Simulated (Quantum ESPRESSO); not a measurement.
# Grüneisen parameters and expansion of SiO2 (P3_221)

Wanted: mode Grüneisen parameters of SiO2 and a free-energy fit over volumes. The starting cell is a computed one from a database.

Calculated with Quantum ESPRESSO 7.5; DFT PBE, scalar-relativistic, plane waves, GBRV ultrasoft pseudopotentials.

### 1. The structure

Symmetry: P3_221, No. 154, trigonal system. The conventional cell has a = 4.917 Å, b = 4.917 Å, c = 5.432 Å, α = 90.00°, β = 90.00°, γ = 120.00°. Nearest to Si lie 4 O at 1.61 to 1.62 Å. Nearest to O lie 2 Si at 1.61 to 1.62 Å. Farther neighbours and most contacts between anions are not listed.

### 2. Probe on a coarse mesh

Before spending time, one coarse run tells the gap and the pressure of the starting cell.

probe.in

```
&CONTROL
  calculation = 'scf'
  prefix      = 'x'
  outdir      = './tmp'
  pseudo_dir  = './pseudo'
  tprnfor     = .true.
  tstress     = .true.
  verbosity   = 'high'
/
&SYSTEM
  ibrav       = 0
  nat         = 9
  ntyp        = 2
  ecutwfc     = 45.0
  ecutrho     = 270.0
  occupations = 'smearing'
  smearing    = 'gaussian'
  degauss     = 0.01
/
&ELECTRONS
  conv_thr         = 1.0d-07
  mixing_beta      = 0.7
  electron_maxstep = 100
/
ATOMIC_SPECIES
 Si     28.0850  Si.upf
 O      15.9990  O.upf
CELL_PARAMETERS angstrom
     4.916557807    0.000000000    0.000000000
    -2.458278904    4.257863960    0.000000000
     0.000000000    0.000000000    5.431625250
ATOMIC_POSITIONS crystal
 Si     0.000000000   0.468798230   0.333333330
 Si     0.531201770   0.531201770   0.000000000
 Si     0.468798230   0.000000000   0.666666670
 O      0.144538360   0.731439790   0.547819600
 O      0.586901430   0.855461640   0.881152930
 O      0.268560210   0.413098570   0.214486270
 O      0.413098570   0.268560210   0.785513730
 O      0.855461640   0.586901430   0.118847070
 O      0.731439790   0.144538360   0.452180400
K_POINTS automatic
 6 6 4 0 0 0
```

Launch:

```console
$ OMP_NUM_THREADS=1 mpirun -n 8 pw.x -nk 8 -in probe.in > probe.out
```

Log:

```text
Program PWSCF v.7.5

     This program is part of the open-source Quantum ESPRESSO suite
     for quantum simulation of materials; please cite
         "P. Giannozzi et al., J. Phys.:Condens. Matter 21 395502 (2009);
         "P. Giannozzi et al., J. Phys.:Condens. Matter 29 465901 (2017);
         "P. Giannozzi et al., J. Chem. Phys. 152 154105 (2020);
     in publications or presentations arising from this work. More details at

     Message from routine setup:
     using ibrav=0 with symmetry is DISCOURAGED, use correct ibrav instead

     G-vector sticks info
     --------------------
     sticks:   dense  smooth     PW     G-vecs:    dense   smooth      PW
     Sum        1615    1069    313                57539    31327    4907

     Using Slab Decomposition

     bravais-lattice index     =            0
     lattice parameter (alat)  =       9.2909  a.u.
     unit-cell volume          =     767.3250 (a.u.)^3
     number of atoms/cell      =            9
     number of atomic types    =            2
     number of electrons       =        48.00
     number of Kohn-Sham states=           29
     kinetic-energy cutoff     =      45.0000  Ry
     charge density cutoff     =     270.0000  Ry
     scf convergence threshold =      1.0E-07
     mixing beta               =       0.7000
     number of iterations used =            8  plain     mixing
     Exchange-correlation= SLA  PW   PBE  PBE
                           (   1   4   3   4   0   0   0)

     celldm(1)=   9.290948  celldm(2)=   0.000000  celldm(3)=   0.000000
     celldm(4)=   0.000000  celldm(5)=   0.000000  celldm(6)=   0.000000

     crystal axes: (cart. coord. in units of alat)
               a(1) = (   1.000000   0.000000   0.000000 )
               a(2) = (  -0.500000   0.866025   0.000000 )
               a(3) = (   0.000000   0.000000   1.104762 )

     reciprocal axes: (cart. coord. in units 2 pi/alat)
               b(1) = (  1.000000  0.577350 -0.000000 )
               b(2) = (  0.000000  1.154701  0.000000 )
               b(3) = (  0.000000 -0.000000  0.905173 )

     PseudoPot. # 1 for Si read from file:
     ./pseudo/Si.upf
     Pseudo is Ultrasoft + core correction, Zval =  4.0
     Using radial grid of  899 points,  6 beta functions with:
                l(1) =   0
                l(2) =   0
                l(3) =   1
                l(4) =   1
                l(5) =   2
                l(6) =   2
     Q(r) pseudized with  8 coefficients,  rinner =    0.900   0.900   0.900
                                                       0.900   0.900

     PseudoPot. # 2 for O  read from file:
     ./pseudo/O.upf
     Pseudo is Ultrasoft + core correction, Zval =  6.0
     Using radial grid of  737 points,  5 beta functions with:
                l(1) =   0
                l(2) =   0
                l(3) =   1
                l(4) =   1
                l(5) =   2
     Q(r) pseudized with  8 coefficients,  rinner =    0.900   0.900   0.900
                                                       0.900   0.900

     atomic species   valence    mass     pseudopotential
     Si                4.00    28.08500     Si( 1.00)
     O                 6.00    15.99900     O ( 1.00)

      6 Sym. Ops. (no inversion) found ( 4 have fractional translation)

                                    s                        frac. trans.

      isym =  1     identity

 cryst.   s( 1) = (     1          0          0      )
                  (     0          1          0      )
                  (     0          0          1      )

 cart.    s( 1) = (  1.0000000  0.0000000  0.0000000 )
                  (  0.0000000  1.0000000  0.0000000 )
                  (  0.0000000  0.0000000  1.0000000 )

      isym =  2     180 deg rotation - cart. axis [1,0,0]

 cryst.   s( 2) = (     1          0          0      )    f =( -0.0000000 )
                  (    -1         -1          0      )       (  0.0000000 )
                  (     0          0         -1      )       ( -0.3333333 )

 cart.    s( 2) = (  1.0000000  0.0000000  0.0000000 )    f =( -0.0000000 )
                  (  0.0000000 -1.0000000  0.0000000 )       (  0.0000000 )
                  (  0.0000000  0.0000000 -1.0000000 )       ( -0.3682539 )

      isym =  3     120 deg rotation - cryst. axis [0,0,1]

 cryst.   s( 3) = (     0          1          0      )    f =( -0.0000000 )
                  (    -1         -1          0      )       ( -0.0000000 )
                  (     0          0          1      )       (  0.3333333 )

 cart.    s( 3) = ( -0.5000000 -0.8660254  0.0000000 )    f =(  0.0000000 )
                  (  0.8660254 -0.5000000  0.0000000 )       ( -0.0000000 )
                  (  0.0000000  0.0000000  1.0000000 )       (  0.3682539 )

      isym =  4     120 deg rotation - cryst. axis [0,0,-1]

 cryst.   s( 4) = (    -1         -1          0      )    f =( -0.0000000 )
                  (     1          0          0      )       (  0.0000000 )
                  (     0          0          1      )       ( -0.3333333 )

 cart.    s( 4) = ( -0.5000000  0.8660254  0.0000000 )    f =( -0.0000000 )
                  ( -0.8660254 -0.5000000  0.0000000 )       (  0.0000000 )
                  (  0.0000000  0.0000000  1.0000000 )       ( -0.3682539 )

      isym =  5     180 deg rotation - cryst. axis [0,1,0]

 cryst.   s( 5) = (    -1         -1          0      )    f =( -0.0000000 )
                  (     0          1          0      )       ( -0.0000000 )
                  (     0          0         -1      )       (  0.3333333 )

 cart.    s( 5) = ( -0.5000000 -0.8660254  0.0000000 )    f =( -0.0000000 )
                  ( -0.8660254  0.5000000  0.0000000 )       ( -0.0000000 )
                  (  0.0000000  0.0000000 -1.0000000 )       (  0.3682539 )

      isym =  6     180 deg rotation - cryst. axis [1,1,0]

 cryst.   s( 6) = (     0          1          0      )
                  (     1          0          0      )
                  (     0          0         -1      )

 cart.    s( 6) = ( -0.5000000  0.8660254  0.0000000 )
                  (  0.8660254  0.5000000  0.0000000 )
                  (  0.0000000  0.0000000 -1.0000000 )

   Cartesian axes

     site n.     atom                  positions (alat units)
         1        Si     tau(   1) = (  -0.2343991   0.4059912   0.3682539  )
         2        Si     tau(   2) = (   0.2656009   0.4600342   0.0000000  )
         3        Si     tau(   3) = (   0.4687982   0.0000000   0.7365079  )
         4        O      tau(   4) = (  -0.2211815   0.6334454   0.6052102  )
[...]
occupation numbers
[...]
k = 0.1667 0.2887-0.4526 (  3922 PWs)   bands (ev):

[...]
occupation numbers
[...]
k = 0.1667 0.4811 0.0000 (  3912 PWs)   bands (ev):

[...]
occupation numbers
[...]
k = 0.1667 0.4811 0.2263 (  3915 PWs)   bands (ev):

[...]
occupation numbers
[...]
k = 0.1667 0.4811-0.4526 (  3916 PWs)   bands (ev):

[...]
occupation numbers
[...]
k = 0.3333 0.5774 0.0000 (  3912 PWs)   bands (ev):

[...]
occupation numbers
[...]
k = 0.3333 0.5774 0.2263 (  3912 PWs)   bands (ev):

[...]
occupation numbers
[...]
k = 0.3333 0.5774-0.4526 (  3924 PWs)   bands (ev):

[...]
11.4239  12.2457  12.2457  12.5555  12.5580

     occupation numbers
[...]
0.0000   0.0000   0.0000   0.0000   0.0000

          k = 0.0000 0.1925-0.2263 (  3902 PWs)   bands (ev):

[...]
9.4015  11.6400  11.7375  11.8978  12.7218

     occupation numbers
[...]
0.0000   0.0000   0.0000   0.0000   0.0000

          k = 0.0000 0.3849-0.2263 (  3917 PWs)   bands (ev):

[...]
10.2746  11.6315  11.8963  12.3304  12.7856

     occupation numbers
[...]
1.0000   1.0000   1.0000   1.0000   1.0000   1.0000   1.0000   1.0000
     1.0000   1.0000   1.0000   1.0000   1.0000   1.0000   1.0000   1.0000
     0.0000   0.0000   0.0000   0.0000   0.0000

          k =-0.1667 0.4811-0.2263 (  3915 PWs)   bands (ev):

   -16.3657 -15.9132 -15.3680 -14.7884 -14.7647 -14.7169  -5.8152  -4.7399
    -3.8040  -2.8710  -2.5874  -2.2977  -0.7017  -0.4449  -0.1346   0.2816
     0.5514   0.6968   1.0536   1.2749   1.5546   1.7393   2.0867   2.3046
    10.8767  11.7607  11.9694  12.5530  12.7460

     occupation numbers
     1.0000   1.0000   1.0000   1.0000   1.0000   1.0000   1.0000   1.0000
     1.0000   1.0000   1.0000   1.0000   1.0000   1.0000   1.0000   1.0000
     1.0000   1.0000   1.0000   1.0000   1.0000   1.0000   1.0000   1.0000
     0.0000   0.0000   0.0000   0.0000   0.0000

     the Fermi energy is     6.2178 ev

!    total energy              =    -223.55338936 Ry
     estimated scf accuracy    <       0.00000007 Ry
     smearing contrib. (-TS)   =      -0.00000000 Ry
     internal energy E=F+TS    =    -223.55338936 Ry

     The total energy is F=E-TS. E is the sum of the following terms:
     one-electron contribution =    -104.88547623 Ry
     hartree contribution      =      78.32322825 Ry
     xc contribution           =     -58.07156276 Ry
     ewald contribution        =    -138.91957862 Ry

     convergence has been achieved in   9 iterations

     Forces acting on atoms (cartesian axes, Ry/au):

     atom    1 type  1   force =    -0.00098416    0.00170461   -0.00000000
     atom    2 type  1   force =    -0.00098416   -0.00170461    0.00000000
     atom    3 type  1   force =     0.00196831    0.00000000   -0.00000000
     atom    4 type  2   force =    -0.01009141    0.00039839    0.00593921
     atom    5 type  2   force =     0.00539072    0.00854022    0.00593921
     atom    6 type  2   force =     0.00470069   -0.00893861    0.00593921
     atom    7 type  2   force =    -0.01009141   -0.00039839   -0.00593921
     atom    8 type  2   force =     0.00470069    0.00893861   -0.00593921
     atom    9 type  2   force =     0.00539072   -0.00854022   -0.00593921
     The non-local contrib.  to forces
     atom    1 type  1   force =     0.00350171   -0.00606514   -0.00000000
     atom    2 type  1   force =     0.00350171    0.00606514    0.00000000
     atom    3 type  1   force =    -0.00700342   -0.00000000    0.00000000
     atom    4 type  2   force =     0.75874073    0.02912188   -0.42680515
     atom    5 type  2   force =    -0.35415008   -0.67164969   -0.42680515
     atom    6 type  2   force =    -0.40459065    0.64252781   -0.42680515
     atom    7 type  2   force =     0.75874073   -0.02912188    0.42680515
[...]
The ionic contribution  to forces
[...]
The local contribution  to forces
[...]
The core correction contribution to forces
[...]
The Hubbard contrib.    to forces
[...]
The SCF correction term to forces
[...]
atom    2 type  1   force =     0.00000105    0.00000181   -0.00000000
     atom    3 type  1   force =    -0.00000209   -0.00000000    0.00000000
     atom    4 type  2   force =    -0.00005953   -0.00000926    0.00003663
     atom    5 type  2   force =     0.00002174    0.00005618    0.00003663
     atom    6 type  2   force =     0.00003778   -0.00004692    0.00003663
     atom    7 type  2   force =    -0.00005953    0.00000926   -0.00003663
     atom    8 type  2   force =     0.00003778    0.00004692   -0.00003663
     atom    9 type  2   force =     0.00002174   -0.00005618   -0.00003663

     Total force =     0.028901     Total SCF correction =     0.000173

     Computing stress (Cartesian axis) and pressure

          total   stress  (Ry/bohr**3)                   (kbar)     P=       57.24
   0.00039338   0.00000000   0.00000000           57.87        0.00        0.00
   0.00000000   0.00039338   0.00000000            0.00       57.87        0.00
   0.00000000   0.00000000   0.00038053            0.00        0.00       55.98

     kinetic stress (kbar)  12930.29      0.00      0.00
                                0.00  12930.29      0.00
                                0.00      0.00  12898.44

     local   stress (kbar)  -7525.38      0.00     -0.00
                                0.00  -7525.38      0.00
                               -0.00      0.00  -8803.01

     nonloc. stress (kbar)   2202.91      0.00      0.00
                                0.00   2202.91      0.00
                                0.00      0.00   2208.10

     hartree stress (kbar)   4857.39     -0.00     -0.00
                               -0.00   4857.39      0.00
                               -0.00      0.00   5300.69

     exc-cor stress (kbar)  -1870.12     -0.00      0.00
                               -0.00  -1870.12     -0.00
                                0.00     -0.00  -1868.58

     corecor stress (kbar)  -1373.54      0.00     -0.00
                                0.00  -1373.54      0.00
                               -0.00      0.00  -1374.55

     ewald   stress (kbar)  -9163.69     -0.00      0.00
                               -0.00  -9163.69     -0.00
                                0.00     -0.00  -8305.11

     hubbard stress (kbar)      0.00      0.00      0.00
                                0.00      0.00      0.00
                                0.00      0.00      0.00

     DFT-D   stress (kbar)      0.00      0.00      0.00
[...]
XDM     stress (kbar)      0.00      0.00      0.00
[...]
dft-nl  stress (kbar)      0.00      0.00      0.00
                                0.00      0.00      0.00
                                0.00      0.00      0.00

     TS-vdW  stress (kbar)      0.00      0.00      0.00
                                0.00      0.00      0.00
                                0.00      0.00      0.00

     MDB     stress (kbar)      0.00      0.00      0.00
                                0.00      0.00      0.00
                                0.00      0.00      0.00

     3D-RISM stress (kbar)      0.00      0.00      0.00
                                0.00      0.00      0.00
                                0.00      0.00      0.00

     Writing all to output data dir ./tmp/x.save/ :
     XML data file, charge density, pseudopotentials, collected wavefunctions

   JOB DONE.
```

It took 7.8 s on 8 MPI ranks of Arm Neoverse V2, shared host.

A gap read on the k-mesh alone can miss the band edges.

This step gave:

```
volume per atom   : 12.63 Å³
pressure          : 5.724 GPa
gap on the k-mesh : 5.981 eV
```

Force by atom:

```csv
atom,x (eV/Å),y (eV/Å),z (eV/Å),size
Si1,-0.025,0.044,0.000,0.051
Si2,-0.025,-0.044,0.000,0.051
Si3,0.051,0.000,0.000,0.051
O4,-0.259,0.010,0.153,0.301
O5,0.139,0.220,0.153,0.301
O6,0.121,-0.230,0.153,0.301
O7,-0.259,-0.010,-0.153,0.301
O8,0.121,0.230,-0.153,0.301
O9,0.139,-0.220,-0.153,0.301
```

The start is under 5.7 GPa at this level and looks like an insulator or semiconductor on this mesh.

(Part 1 of 8 ends here.)

[Logs are printed without paths, hosts, clocks, repeated set-up lines and the standing remarks that a program may print on its own settings, such as how far it seeks lower states.]

[Hosts, paths, dates, database ids (printed as entryN), source tags and the programs' standing remarks are cut or masked in the printed files.]

[A step with changed settings may run another functional than the one named; its input shows which.]

[Of the runs on displaced cells, only some may be shown.]
